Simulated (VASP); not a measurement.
Input of a VASP 6.6.1 run:

The input INCAR:

```
SYSTEM = Sn2H3Br
ALGO     = Fast           ! electronic algorithm
EDIFF    = 1E-4           ! SCF threshold, eV
EDIFFG   = -0.08          ! ionic threshold
ENCUT    = 520            ! plane-wave cutoff, eV
GGA      = PE             ! functional
IBRION   = 2              ! ionic algorithm
ISIF     = 3              ! what is computed and relaxed
ISMEAR   = 0              ! smearing method
LASPH    = .True.         ! aspherical terms in the spheres
LCHARG   = .False.        ! write CHGCAR
LREAL    = .False.        ! projectors in reciprocal space
LWAVE    = .False.        ! write WAVECAR
NELM     = 60             ! most SCF steps
NSW      = 24             ! ionic steps
PREC     = Normal         ! precision mode
SIGMA    = 0.15           ! smearing width, eV
```

KPOINTS

```
k-points
0
Gamma
  4 4 2
  0 0 0
```

File POSCAR:

```
Sn2H3Br
1.0
    4.3601765100      0.0000000000      0.0000000000
   -2.1800882600      3.7760236300      0.0000000000
    0.0000000000      0.0000000000      7.0685342800
Sn H Br
2 3 1
Direct
    0.6666666700      0.3333333300      0.2610306700
    0.3333333300      0.6666666700      0.7389693300
    0.0000000000      0.0000000000      0.5000000000
    0.6666666700      0.3333333300      0.6394515600
    0.3333333300      0.6666666700      0.3605484400
    0.0000000000      0.0000000000      0.0000000000
```

Potentials or basis: VASP PAW PBE potentials, release 64 (Sn_d, H, Br).

Run with:

```bash
$ cat potpaw_PBE.64/Sn_d/POTCAR potpaw_PBE.64/H/POTCAR potpaw_PBE.64/Br/POTCAR > POTCAR
$ mpirun -np 1 vasp_std > vasp.out
```

Q: What does it give for the band gap on the k mesh?

A: None (metal or under the smearing width).

Q: What does it give for the relaxed volume?

A: 17.06 Å³/atom.

Forces in eV/Å, atoms in the order of the input:
```
Sn   0.000  0.000 -0.043
Sn   0.000  0.000  0.043
H    0.000  0.000  0.000
H    0.000  0.000  0.025
H    0.000  0.000 -0.025
Br   0.000  0.000  0.000
```

Caveat: the k mesh is coarse (spacing up to 0.44 Å⁻¹), so the values aren't converged.

The PBE cell relaxation behind this (6 atoms in its input) took 3.8 min (wall time) on one MPI rank of AMD EPYC 7R43 (Zen 3). The host was shared with other jobs.
